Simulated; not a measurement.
This CsNb₂Te₄ structure is the end of a relaxation. The cell was found from a structure generator's guess, not taken from experiment.

Computed with an electronic-structure code, DFT PBE+D3(BJ), scalar-relativistic, plane waves, PAW. Cutoff 420 eV, Γ-centred mesh, Gaussian smearing, no spin polarisation.

```
Cs Nb Te
1.0
     3.73738    0.00000    0.00000
    -1.86869    3.23667    0.00000
     0.00000    0.00000   16.00642
Cs Nb Te
1 2 4
Direct
  0.00000 0.00000 0.00000
  0.00000 0.00000 0.70204
  0.00000 0.00000 0.29796
  0.33333 0.66667 0.81432
  0.66667 0.33333 0.58994
  0.33333 0.66667 0.41006
  0.66667 0.33333 0.18568
```

The zero of energy is the elements' standard structures at the same level; no fitted shifts are applied.

Problem. What space group does it have?

Solution. P-3m1 (No. 164). Conventional cell: a = 3.737 Å, c = 16.006 Å. Around Cs lie 6 Te at 3.67 Å and 6 Cs at 3.74 Å; Nb is surrounded by 6 Te at 2.81 Å; around Te on its first site lie 3 Nb at 2.81 Å and 3 Cs at 3.67 Å; Te on its second site is surrounded by 3 Nb at 2.81 Å.

Problem. How far does it lie from the elements in energy?

Solution. −0.45 eV/atom. It lies below the elements, which doesn't yet make it stable against other compounds or structures.

Problem. Is it a metal?

Solution. Yes, bands cross the Fermi level on the 12×12×4 mesh.

The last run used a 12×12×4 mesh (in the run's order of axes) for its 7-atom cell and Gaussian smearing of 0.10 eV. Spin–orbit coupling, which can matter for Te, is left out. Symmetry constrained the relaxation, so the result can be a saddle point.

Wall times with 7 atoms in the input, where recorded: PBE+D3(BJ) single point (2 runs), 9.6 to 41 s each; PBE+D3(BJ) cell relaxation (2 runs), 79 s to 6.5 min each. They ran on one thread of Arm Neoverse N1. Launch command: `dft run input.yaml --threads 1 --pin off --max-ram 2560MiB --backend cpu --events-out ev --progress --plain --runs-dir out`. This isn't a like-for-like benchmark. The hosts were shared, and the program was a development build.
